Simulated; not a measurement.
# Sb, hcp: geometry optimisation

Method: DFT, PBEsol, plane waves (420 eV) with PAW, scalar-relativistic. The PAW files were generated under PBE, with cores re-solved for the functional.

k-point mesh 11×11×6, Fermi-Dirac smearing 0.1 eV, no spin polarisation. Cell and atoms relax.

Starting structure:

```cif
data_structure
_symmetry_space_group_name_H-M 'P 1'
_symmetry_Int_Tables_number 1
_cell_length_a 3.3750
_cell_length_b 3.3750
_cell_length_c 5.5113
_cell_angle_alpha 90.000
_cell_angle_beta 90.000
_cell_angle_gamma 120.000
_cell_volume 54.37
loop_
_atom_site_label
_atom_site_type_symbol
_atom_site_fract_x
_atom_site_fract_y
_atom_site_fract_z
_atom_site_occupancy
Sb1 Sb 0.33333 0.66667 0.25000 1
Sb2 Sb 0.66667 0.33333 0.75000 1
```

Problem. What cell does the relaxation end in?

Solution. P6_3/mmc with a = 3.315 Å, c = 5.482 Å (c/a = 1.654); 26.09 Å³ per atom against 27.18 at the start (-4.0 %).

Problem. How much energy does the relaxation gain?

Solution. 9.6 meV per atom.

Path of the relaxation (the plane waves are chosen anew near the end, which can shift the energy a little):

```csv
step,E − E(final) (meV/atom),V (Å³/atom),P (GPa),max force (eV/Å)
0,9.59,27.183,-2.52,0.000
1,1.78,25.577,1.40,0.000
2,-0.25,26.121,-0.08,0.000
3,-0.29,26.089,0.00,0.000
4,-0.30,26.087,0.01,0.000
5,0.00,26.087,0.01,0.000
```

Timing: the PBEsol relaxation behind this (2 atoms in its input) took 8.7 s (wall time) on 2 threads (processor not recorded). The program was a development build.
